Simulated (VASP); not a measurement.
A run of VASP 6.6.1 is set up as follows.

Contents of POSCAR:

```
AgBr
1.0
    3.5656682009      0.0000000000      0.0000000000
    0.0000000000      3.5656682009      0.0000000000
    0.0000000000      0.0000000000      3.5656682009
Ag Br
1 1
Direct
    0.0000000000      0.0000000000      0.0000000000
    0.5000000000      0.5000000000      0.5000000000
```

INCAR.step1

```
SYSTEM = AgBr
PREC     = Accurate       ! precision mode
ENCUT    = 520            ! plane-wave cutoff, eV
EDIFF    = 1E-5           ! SCF threshold, eV
ISMEAR   = 1              ! smearing method
SIGMA    = 0.5            ! smearing width, eV
LREAL    = .False.        ! projectors in reciprocal space
LASPH    = .True.         ! aspherical terms in the spheres
NELM     = 100            ! most SCF steps
ALGO     = Normal         ! electronic algorithm
ISIF     = 2              ! what is computed and relaxed
LWAVE    = .True.         ! write WAVECAR
LCHARG   = .False.        ! write CHGCAR
NBANDS   = 16             ! bands
GGA      = PE             ! functional
```

INCAR.step2

```
SYSTEM = AgBr
PREC     = Accurate       ! precision mode
ENCUT    = 520            ! plane-wave cutoff, eV
EDIFF    = 1E-6           ! SCF threshold, eV
ISMEAR   = 1              ! smearing method
SIGMA    = 0.5            ! smearing width, eV
LREAL    = .False.        ! projectors in reciprocal space
LASPH    = .True.         ! aspherical terms in the spheres
NELM     = 100            ! most SCF steps
ALGO     = Normal         ! electronic algorithm
ISIF     = 2              ! what is computed and relaxed
LWAVE    = .False.        ! write WAVECAR
LCHARG   = .False.        ! write CHGCAR
GGA      = PE             ! functional
LHFCALC  = .True.         ! exact exchange
HFSCREEN = 0.2079         ! screening, 1/A
PRECFOCK = Normal       
NBANDS   = 16             ! bands
ISTART   = 1
```

KPOINTS

```
regular mesh
0
Gamma
  4 4 4
  0 0 0
```

Potentials or basis: VASP PAW PBE potentials, release 64 (Ag, Br).

The run is started by

```console
$ cat potpaw_PBE.64/Ag/POTCAR potpaw_PBE.64/Br/POTCAR > POTCAR
$ cp INCAR.step1 INCAR
$ mpirun -np 1 vasp_std > vasp.out
$ cp INCAR.step2 INCAR
$ mpirun -np 1 vasp_std > vasp.out
```

Question: What does it give for the pressure?

Answer: 1.0 GPa.

Question: Predict the band gap on the k mesh.

Answer: 1.30 eV, indirect (least direct gap 2.68 eV).

Caveat: the k mesh is coarse (spacing up to 0.44 Å⁻¹), so the values aren't converged, least of all with exact exchange; the PAW data sets were made with another functional, which shifts forces and pressure a little. A k mesh can miss the band edges.

Timing: the HSE06 single point behind this (2 atoms in its input) needed 4.4 min of wall time on one MPI rank of Intel Xeon Platinum 8488C (Sapphire Rapids). The host was shared with other jobs.
